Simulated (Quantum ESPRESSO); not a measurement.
# NaCl (Fm-3m): modes at Γ and the response to a field, part 3 of 4

Which modes does NaCl (Fm-3m) have at the zone centre?

Quantum ESPRESSO 7.5; DFT LDA, scalar-relativistic, plane waves, PseudoDojo norm-conserving pseudopotentials.

So far. Step 6 (Zone-centre analysis): The rule moves no optical mode by more than 0.1 cm⁻¹. Step 7 (Modes along a direction of q (1 0 0)): The field moves one mode, from 188 to 270 cm⁻¹; the others stay.

The database entry behind the starting cell differs from later determinations by our own check (an axis about 0.4 % short against later determinations), so it need not match the best structure at ambient conditions.

**9. Zone-centre response, volume × 0.94**

It starts from a fresh copy of the ground state of step 8.

The input, ph.in:

```
phonons
&inputph
   prefix = 'x'
   outdir = './tmp'
   fildyn = 's.dyn'
   tr2_ph = 1.0d-18
   epsil = .true.
/
0.000000000000 0.000000000000 0.000000000000
```

Launch:

```sh
OMP_NUM_THREADS=1 mpirun -n 4 ph.x -nk 4 -in ph.in > ph.out
```

Log:

```text
[banners, grids, parts of the stress and lines that vanish by symmetry left out]
[banner, memory and clock lines left out]
Program PHONON v.7.5

     ./tmp/x.save/

     IMPORTANT: XC functional enforced from input :
     Exchange-correlation= PW
                           (   1   4   0   0   0   0   0)
     Any further DFT definition will be discarded
     Please, verify this is what you really want

     G-vector sticks info

     Reading collected, re-writing distributed wavefunctions in ./tmp/

     Number and degeneracy of irreps per q-point
       N         xq(1)         xq(2)         xq(3)   N irreps
       1   0.000000000   0.000000000   0.000000000       2
        3   3

     Calculation of q =    0.0000000   0.0000000   0.0000000

     phonons

     bravais-lattice index     =            0
     lattice parameter (alat)  =       7.1546  a.u.
     unit-cell volume          =     258.9642 (a.u.)^3
     number of atoms/cell      =            2
     number of atomic types    =            2
     kinetic-energy cut-off    =      97.0000  Ry
     charge density cut-off    =     388.0000  Ry
     convergence threshold     =      1.0E-18
     beta                      =       0.7000
     number of iterations used =            4
     Exchange-correlation= PW
                           (   1   4   0   0   0   0   0)

     celldm(1)=    7.15459  celldm(2)=    0.00000  celldm(3)=    0.00000
     celldm(4)=    0.00000  celldm(5)=    0.00000  celldm(6)=    0.00000

     crystal axes: (cart. coord. in units of alat)
               a(1) = ( -0.7071  0.0000  0.7071 )
               a(2) = (  0.0000  0.7071  0.7071 )
               a(3) = ( -0.7071  0.7071  0.0000 )

     reciprocal axes: (cart. coord. in units 2 pi/alat)
               b(1) = ( -0.7071 -0.7071  0.7071 )
               b(2) = (  0.7071  0.7071  0.7071 )
               b(3) = ( -0.7071  0.7071 -0.7071 )

     Atoms inside the unit cell:

     Cartesian axes

     site n.  atom      mass           positions (alat units)
        1  Na     22.9898   tau(    1) = (    0.00000    0.00000    0.00000  )
        2  Cl     35.4500   tau(    2) = (   -0.70711    0.70711    0.70711  )

     Computing dynamical matrix for
                    q = (   0.0000000   0.0000000   0.0000000 )

     49 Sym.Ops. (with q -> -q+G )

     G cutoff =  503.0855  (  33487 G-vectors)     FFT grid: ( 45, 45, 45)
     number of k points=    29
                       cart. coord. in units 2pi/alat
        k(    1) = (   0.0000000   0.0000000   0.0000000), wk =   0.0039062
        k(    2) = (  -0.0883883   0.0883883  -0.0883883), wk =   0.0312500
        k(    3) = (  -0.1767767   0.1767767  -0.1767767), wk =   0.0312500
        [... further k-points left out ...]

     PseudoPot. # 1 for Na read from file:
     ./pseudo/Na.upf
     Pseudo is Norm-conserving, Zval =  9.0
     Using radial grid of 1968 points,  4 beta functions with:
                l(1) =   0
                l(2) =   0
                l(3) =   1
                l(4) =   1

     PseudoPot. # 2 for Cl read from file:
     ./pseudo/Cl.upf
     Pseudo is Norm-conserving + core correction, Zval =  7.0
     Using radial grid of 1016 points,  6 beta functions with:
                l(1) =   0
                l(2) =   0
                l(3) =   1
                l(4) =   1
                l(5) =   2
                l(6) =   2

     Mode symmetry, O_h (m-3m)  point group:

     Electric field:
     Dielectric constant
     Born effective charges as d Force / d E

     Atomic displacements:
     There are    2 irreducible representations

     Representation     1      3 modes -  To be done

     Representation     2      3 modes -  To be done

     Alpha used in Ewald sum =   2.8000

     Electric Fields Calculation

      iter #   1   av.it.:   6.2
      thresh= 1.000E-02 alpha_mix =  0.700 |ddv_scf|^2 =  9.738E-08

      iter #   2   av.it.:  12.0
      thresh= 3.121E-05 alpha_mix =  0.700 |ddv_scf|^2 =  1.415E-08

      iter #   3   av.it.:  11.7
      thresh= 1.189E-05 alpha_mix =  0.700 |ddv_scf|^2 =  5.882E-11

      iter #   4   av.it.:  11.9
      thresh= 7.670E-07 alpha_mix =  0.700 |ddv_scf|^2 =  5.522E-13

      iter #   5   av.it.:  12.0
      thresh= 7.431E-08 alpha_mix =  0.700 |ddv_scf|^2 =  3.978E-15

      iter #   6   av.it.:  11.9
      thresh= 6.307E-09 alpha_mix =  0.700 |ddv_scf|^2 =  1.231E-17

      iter #   7   av.it.:  12.9
      thresh= 3.509E-10 alpha_mix =  0.700 |ddv_scf|^2 =  3.818E-20

     End of electric fields calculation

          Dielectric constant in cartesian axis

          (       2.733901317      -0.000000000      -0.000000000 )
          (      -0.000000000       2.733901317      -0.000000000 )
          (      -0.000000000      -0.000000000       2.733901317 )

          Effective charges (d Force / dE) in cartesian axis without acoustic sum rule applied (asr)

           atom    1  Na    Mean Z*:        1.05297
      Ex  (        1.05297       -0.00000        0.00000 )
      Ey  (       -0.00000        1.05297       -0.00000 )
      Ez  (        0.00000       -0.00000        1.05297 )
           atom    2  Cl    Mean Z*:       -1.05343
      Ex  (       -1.05343        0.00000       -0.00000 )
      Ey  (        0.00000       -1.05343       -0.00000 )
      Ez  (        0.00000        0.00000       -1.05343 )

          Effective charges Sum: Mean:       -0.00045
             -0.00045       -0.00000        0.00000
             -0.00000       -0.00045        0.00000
             -0.00000       -0.00000       -0.00045

          Effective charges (d Force / dE) in cartesian axis with asr applied:
           atom    1  Na    Mean Z*:        1.05320
      E*x (        1.05320       -0.00000        0.00000 )
      E*y (       -0.00000        1.05320        0.00000 )
      E*z (       -0.00000       -0.00000        1.05320 )
           atom    2  Cl    Mean Z*:       -1.05320
      E*x (       -1.05320        0.00000       -0.00000 )
      E*y (        0.00000       -1.05320       -0.00000 )
      E*z (        0.00000        0.00000       -1.05320 )

     Representation #   1 modes #   1   2   3

     Self-consistent Calculation

      iter #   1   av.it.:   6.1
      thresh= 1.000E-02 alpha_mix =  0.700 |ddv_scf|^2 =  2.272E-07

      iter #   2   av.it.:  12.5
      thresh= 4.767E-05 alpha_mix =  0.700 |ddv_scf|^2 =  2.675E-08

      iter #   3   av.it.:  12.0
      thresh= 1.635E-05 alpha_mix =  0.700 |ddv_scf|^2 =  3.022E-10

      iter #   4   av.it.:  12.0
      thresh= 1.738E-06 alpha_mix =  0.700 |ddv_scf|^2 =  9.366E-13

      iter #   5   av.it.:  12.7
      thresh= 9.678E-08 alpha_mix =  0.700 |ddv_scf|^2 =  1.367E-14

      iter #   6   av.it.:  12.5
      thresh= 1.169E-08 alpha_mix =  0.700 |ddv_scf|^2 =  2.669E-17

      iter #   7   av.it.:  12.9
      thresh= 5.166E-10 alpha_mix =  0.700 |ddv_scf|^2 =  3.636E-19

     End of self-consistent calculation

     Convergence has been achieved

     Representation #   2 modes #   4   5   6

     Self-consistent Calculation

      iter #   1   av.it.:   7.7
      thresh= 1.000E-02 alpha_mix =  0.700 |ddv_scf|^2 =  1.129E-06

      iter #   2   av.it.:  12.7
      thresh= 1.062E-04 alpha_mix =  0.700 |ddv_scf|^2 =  1.228E-08

      iter #   3   av.it.:  12.8
      thresh= 1.108E-05 alpha_mix =  0.700 |ddv_scf|^2 =  1.735E-09

      iter #   4   av.it.:  12.1
      thresh= 4.165E-06 alpha_mix =  0.700 |ddv_scf|^2 =  4.347E-12

      iter #   5   av.it.:  12.9
      thresh= 2.085E-07 alpha_mix =  0.700 |ddv_scf|^2 =  1.630E-14

      iter #   6   av.it.:  12.3
      thresh= 1.277E-08 alpha_mix =  0.700 |ddv_scf|^2 =  1.555E-16

      iter #   7   av.it.:  12.7
      thresh= 1.247E-09 alpha_mix =  0.700 |ddv_scf|^2 =  1.855E-18

      iter #   8   av.it.:  12.9
      thresh= 1.362E-10 alpha_mix =  0.700 |ddv_scf|^2 =  4.060E-21

     End of self-consistent calculation

     Convergence has been achieved

     Number of q in the star =    1
     List of q in the star:
          1   0.000000000   0.000000000   0.000000000

          Dielectric constant in cartesian axis

          (       2.733901317      -0.000000000      -0.000000000 )
          (      -0.000000000       2.733901317      -0.000000000 )
          (      -0.000000000      -0.000000000       2.733901317 )

          Effective charges (d Force / dE) in cartesian axis without acoustic sum rule applied (asr)

           atom    1  Na    Mean Z*:        1.05297
      Ex  (        1.05297       -0.00000        0.00000 )
      Ey  (       -0.00000        1.05297       -0.00000 )
      Ez  (        0.00000       -0.00000        1.05297 )
           atom    2  Cl    Mean Z*:       -1.05343
      Ex  (       -1.05343        0.00000       -0.00000 )
      Ey  (        0.00000       -1.05343       -0.00000 )
      Ez  (        0.00000        0.00000       -1.05343 )

          Effective charges Sum: Mean:       -0.00045
             -0.00045       -0.00000        0.00000
             -0.00000       -0.00045        0.00000
             -0.00000       -0.00000       -0.00045

          Effective charges (d Force / dE) in cartesian axis with asr applied:
           atom    1  Na    Mean Z*:        1.05320
      E*x (        1.05320       -0.00000        0.00000 )
      E*y (       -0.00000        1.05320        0.00000 )
      E*z (       -0.00000       -0.00000        1.05320 )
           atom    2  Cl    Mean Z*:       -1.05320
      E*x (       -1.05320        0.00000       -0.00000 )
      E*y (        0.00000       -1.05320       -0.00000 )
      E*z (        0.00000        0.00000       -1.05320 )

     Diagonalizing the dynamical matrix

     q = (    0.000000000   0.000000000   0.000000000 )

 **************************************************************************
     freq (    1) =       0.106056 [THz] =       3.537637 [cm-1]
     freq (    2) =       0.106056 [THz] =       3.537637 [cm-1]
     freq (    3) =       0.106056 [THz] =       3.537637 [cm-1]
     freq (    4) =       6.509401 [THz] =     217.130257 [cm-1]
     freq (    5) =       6.509401 [THz] =     217.130257 [cm-1]
     freq (    6) =       6.509401 [THz] =     217.130257 [cm-1]
 **************************************************************************

     Mode symmetry, O_h (m-3m)  point group:

     freq (   1-   3) =          3.5  [cm-1]   --> T_1u G_15  G_4- I
     freq (   4-   6) =        217.1  [cm-1]   --> T_1u G_15  G_4- I
```

Run time: 1.8 min. Hardware: 4 MPI ranks of Arm Neoverse V2, shared host; 7.1 min of CPU time.

Numbers from this step:

```yaml
miss_of_the_charge_sum_rule: 4.60e-4 e
largest_acoustic_frequency_at_the_zone_centre_before_the_sum_rule: 3.54 cm⁻¹
highest_optical_zone_centre_mode_no_lo_to_term: 217.1 cm⁻¹
lowest_optical_zone_centre_mode: 217.1 cm⁻¹
mean_high_frequency_dielectric_constant: 2.734
largest_born_charge_in_size_third_of_the_trace: 1.053 e
```

Born charge (rows field, columns displacement), before the sum rule (e), principal values of the symmetric part by kind of site:

```
atom  atoms with these values    low  middle   high   mean
 Na1                        1   1.05    1.05   1.05   1.05
 Cl2                        1  -1.05   -1.05  -1.05  -1.05
```

In full for Cl2:

```
-1.05  0.00  0.00
 0.00 -1.05  0.00
 0.00  0.00 -1.05
```

High-frequency dielectric tensor:

```
2.73 0.00 0.00
0.00 2.73 0.00
0.00 0.00 2.73
```

The highest optical mode without the LO-TO term lies at 217.1 cm⁻¹.

**10. Ground state, volume × 0.97**

The input, scf.in:

```
&control
   calculation = 'scf'
   prefix = 'x'
   outdir = './tmp'
   pseudo_dir = './pseudo'
   tprnfor = .true.
   tstress = .true.
/
&system
   ibrav = 0
   nat = 2
   ntyp = 2
   ecutwfc = 97.0
   occupations = 'fixed'
   nbnd = 10
/
&electrons
   conv_thr = 1.0d-12
   mixing_beta = 0.7
   electron_maxstep = 100
/
ATOMIC_SPECIES
 Na     22.9898  Na.upf
 Cl     35.4500  Cl.upf
CELL_PARAMETERS angstrom
    -2.705322341    0.000000000    2.705322341
     0.000000000    2.705322341    2.705322341
    -2.705322341    2.705322341    0.000000000
ATOMIC_POSITIONS crystal
 Na     0.000000000   0.000000000   0.000000000
 Cl     0.500000000   0.500000000   0.500000000
K_POINTS automatic
 8 8 8 0 0 0
```

Launch:

```sh
OMP_NUM_THREADS=1 mpirun -n 4 pw.x -nk 4 -in scf.in > scf.out
```

Log:

```text
[banners, grids, parts of the stress and lines that vanish by symmetry left out]
[banner, memory and clock lines left out]
Program PWSCF v.7.5

[...]
kinetic-energy cutoff     =      97.0000  Ry
     charge density cutoff     =     388.0000  Ry
     scf convergence threshold =      1.0E-12
[...]
Exchange-correlation= SLA  PW   NOGX NOGC
                           (   1   4   0   0   0   0   0)
[...]
48 Sym. Ops., with inversion, found
[...]
number of k points=    29
[...]
End of self-consistent calculation
[...]
highest occupied, lowest unoccupied level (ev):     1.8451    7.0518
!    total energy              =    -124.29717207 Ry
[...]
convergence has been achieved in  10 iterations
[...]
atom    1 type  1   force =     0.00000000    0.00000000    0.00000000
     atom    2 type  2   force =    -0.00000000   -0.00000000   -0.00000000
     Total force =     0.000000     Total SCF correction =     0.000000
[...]
total   stress  (Ry/bohr**3)                   (kbar)     P=       10.50
[...]
XML data file, charge density, pseudopotentials, collected wavefunctions
```

Wall time 6.5 s (4 MPI ranks); 26 s of CPU time.

This step gave:

- volume per atom: 19.80 Å³
- pressure: 1.05 GPa
- gap on the k-mesh: 5.207 eV

**11. Zone-centre response, volume × 0.97**

It starts from a fresh copy of the ground state of step 10.

ph.in is that of step 9.

Launch:

```sh
OMP_NUM_THREADS=1 mpirun -n 4 ph.x -nk 4 -in ph.in > ph.out
```

Log:

```text
[banners, grids, parts of the stress and lines that vanish by symmetry left out]
[banner, memory and clock lines left out]
Program PHONON v.7.5

[...]
Exchange-correlation= PW
                           (   1   4   0   0   0   0   0)
[...]
kinetic-energy cut-off    =      97.0000  Ry
     charge density cut-off    =     388.0000  Ry
     convergence threshold     =      1.0E-18
[...]
Exchange-correlation= PW
                           (   1   4   0   0   0   0   0)
[...]
q = (   0.0000000   0.0000000   0.0000000 )
     49 Sym.Ops. (with q -> -q+G )
     G cutoff =  513.7333  (  34429 G-vectors)     FFT grid: ( 45, 45, 45)
     number of k points=    29
[...]
Mode symmetry, O_h (m-3m)  point group:
[...]
Dielectric constant
[...]
End of electric fields calculation
          Dielectric constant in cartesian axis
          (       2.704933104      -0.000000000       0.000000000 )
[...]
Ey  (       -0.00000        1.06354       -0.00000 )
      Ez  (       -0.00000       -0.00000        1.06354 )
           atom    2  Cl    Mean Z*:       -1.06399
      Ex  (       -1.06399       -0.00000       -0.00000 )
      Ey  (        0.00000       -1.06399        0.00000 )
      Ez  (       -0.00000        0.00000       -1.06399 )
          Effective charges Sum: Mean:       -0.00045
[...]
Effective charges (d Force / dE) in cartesian axis with asr applied:
           atom    1  Na    Mean Z*:        1.06376
[...]
atom    2  Cl    Mean Z*:       -1.06376
[...]
q = (    0.000000000   0.000000000   0.000000000 )
[...]
freq (    1) =       0.112287 [THz] =       3.745487 [cm-1]
     freq (    2) =       0.112287 [THz] =       3.745487 [cm-1]
     freq (    3) =       0.112287 [THz] =       3.745487 [cm-1]
     freq (    4) =       6.070036 [THz] =     202.474598 [cm-1]
     freq (    5) =       6.070036 [THz] =     202.474598 [cm-1]
     freq (    6) =       6.070036 [THz] =     202.474598 [cm-1]
[...]
Mode symmetry, O_h (m-3m)  point group:
     freq (   1-   3) =          3.7  [cm-1]   --> T_1u G_15  G_4- I
     freq (   4-   6) =        202.5  [cm-1]   --> T_1u G_15  G_4- I
```

Elapsed: 1.9 min, on 4 MPI ranks.

Read from the output:

* miss of the charge sum rule: 4.50e-4 e
* largest acoustic frequency at the zone centre before the sum rule: 3.75 cm⁻¹
* highest optical zone-centre mode (no LO-TO term): 202.5 cm⁻¹
* lowest optical zone-centre mode: 202.5 cm⁻¹
* mean high-frequency dielectric constant: 2.705
* largest Born charge in size (third of the trace): 1.064 e

Born charge (rows field, columns displacement), before the sum rule (e), principal values of the symmetric part by kind of site:

```
atom  atoms with these values    low  middle   high   mean
 Na1                        1   1.06    1.06   1.06   1.06
 Cl2                        1  -1.06   -1.06  -1.06  -1.06
```

In full for Cl2:

```
-1.06  0.00  0.00
 0.00 -1.06  0.00
 0.00  0.00 -1.06
```

The highest optical mode without the LO-TO term lies at 202.5 cm⁻¹, -14.7 from the run before.

**12. Ground state, volume × 1.03**

Changes to scf.in since step 10:

```diff
@@ -25,5 +25,5 @@
 CELL_PARAMETERS angstrom
-    -2.705322341    0.000000000    2.705322341
-     0.000000000    2.705322341    2.705322341
-    -2.705322341    2.705322341    0.000000000
+    -2.759990047    0.000000000    2.759990047
+     0.000000000    2.759990047    2.759990047
+    -2.759990047    2.759990047    0.000000000
 ATOMIC_POSITIONS crystal
```

Launch:

```sh
OMP_NUM_THREADS=1 mpirun -n 4 pw.x -nk 4 -in scf.in > scf.out
```

Log:

```text
[banners, grids, parts of the stress and lines that vanish by symmetry left out]
[banner, memory and clock lines left out]
Program PWSCF v.7.5

[...]
kinetic-energy cutoff     =      97.0000  Ry
     charge density cutoff     =     388.0000  Ry
     scf convergence threshold =      1.0E-12
[...]
Exchange-correlation= SLA  PW   NOGX NOGC
                           (   1   4   0   0   0   0   0)
[...]
48 Sym. Ops., with inversion, found
[...]
number of k points=    29
[...]
End of self-consistent calculation
[...]
highest occupied, lowest unoccupied level (ev):     1.3294    6.2763
!    total energy              =    -124.29720963 Ry
[...]
convergence has been achieved in  11 iterations
[...]
atom    1 type  1   force =     0.00000000    0.00000000    0.00000000
     atom    2 type  2   force =     0.00000000   -0.00000000    0.00000000
     Total force =     0.000000     Total SCF correction =     0.000000
[...]
total   stress  (Ry/bohr**3)                   (kbar)     P=       -8.85
[...]
XML data file, charge density, pseudopotentials, collected wavefunctions
```

Run time: 7.2 s. Hardware: 4 MPI ranks; 28 s of CPU time.

Numbers from this step:

* volume per atom: 21.02 Å³
* pressure: -0.8850 GPa
* gap on the k-mesh: 4.947 eV

**13. Zone-centre response, volume × 1.03**

It starts from a fresh copy of the ground state of step 12.

ph.in is that of step 11.

Launch:

```sh
OMP_NUM_THREADS=1 mpirun -n 4 ph.x -nk 4 -in ph.in > ph.out
```

Log:

```text
[banners, grids, parts of the stress and lines that vanish by symmetry left out]
[banner, memory and clock lines left out]
Program PHONON v.7.5

[...]
Exchange-correlation= PW
                           (   1   4   0   0   0   0   0)
[...]
kinetic-energy cut-off    =      97.0000  Ry
     charge density cut-off    =     388.0000  Ry
     convergence threshold     =      1.0E-18
[...]
Exchange-correlation= PW
                           (   1   4   0   0   0   0   0)
[...]
q = (   0.0000000   0.0000000   0.0000000 )
     49 Sym.Ops. (with q -> -q+G )
     G cutoff =  534.7056  (  36661 G-vectors)     FFT grid: ( 48, 48, 48)
     number of k points=    29
[...]
Mode symmetry, O_h (m-3m)  point group:
[...]
Dielectric constant
[...]
End of electric fields calculation
          Dielectric constant in cartesian axis
          (       2.651370199       0.000000000       0.000000000 )
[...]
Ey  (        0.00000        1.08252       -0.00000 )
      Ez  (        0.00000       -0.00000        1.08252 )
           atom    2  Cl    Mean Z*:       -1.08296
      Ex  (       -1.08296        0.00000        0.00000 )
      Ey  (        0.00000       -1.08296       -0.00000 )
      Ez  (        0.00000       -0.00000       -1.08296 )
          Effective charges Sum: Mean:       -0.00044
[...]
Effective charges (d Force / dE) in cartesian axis with asr applied:
           atom    1  Na    Mean Z*:        1.08274
[...]
atom    2  Cl    Mean Z*:       -1.08274
[...]
q = (    0.000000000   0.000000000   0.000000000 )
[...]
freq (    1) =       0.090046 [THz] =       3.003613 [cm-1]
     freq (    2) =       0.090046 [THz] =       3.003613 [cm-1]
     freq (    3) =       0.090046 [THz] =       3.003613 [cm-1]
     freq (    4) =       5.253575 [THz] =     175.240411 [cm-1]
     freq (    5) =       5.253575 [THz] =     175.240411 [cm-1]
     freq (    6) =       5.253575 [THz] =     175.240411 [cm-1]
[...]
Mode symmetry, O_h (m-3m)  point group:
     freq (   1-   3) =          3.0  [cm-1]   --> T_1u G_15  G_4- I
     freq (   4-   6) =        175.2  [cm-1]   --> T_1u G_15  G_4- I
```

The job ended after 2 min (4 MPI ranks).

This step gave:

| Quantity | Value |
| --- | --- |
| miss of the charge sum rule | 4.40e-4 e |
| largest acoustic frequency at the zone centre before the sum rule | 3 cm⁻¹ |
| highest optical zone-centre mode (no LO-TO term) | 175.2 cm⁻¹ |
| lowest optical zone-centre mode | 175.2 cm⁻¹ |
| mean high-frequency dielectric constant | 2.651 |
| largest Born charge in size (third of the trace) | 1.083 e |

Born charge (rows field, columns displacement), before the sum rule (e), principal values of the symmetric part by kind of site:

```
atom  atoms with these values    low  middle   high   mean
 Na1                        1   1.08    1.08   1.08   1.08
 Cl2                        1  -1.08   -1.08  -1.08  -1.08
```

In full for Cl2:

```
-1.08  0.00  0.00
 0.00 -1.08  0.00
 0.00  0.00 -1.08
```

The highest optical mode without the LO-TO term lies at 175.2 cm⁻¹, -27.2 from the run before.

(Part 3 of 4 ends here.)

[Host names and launcher messages were left out of these logs when they were recorded.]

[Logs are printed without paths, hosts, clocks, repeated set-up lines and the standing remarks that a program may print on its own settings, such as how far it seeks lower states.]

[Hosts, paths, dates, database ids (printed as entryN), source tags and the programs' standing remarks are cut or masked in the printed files.]
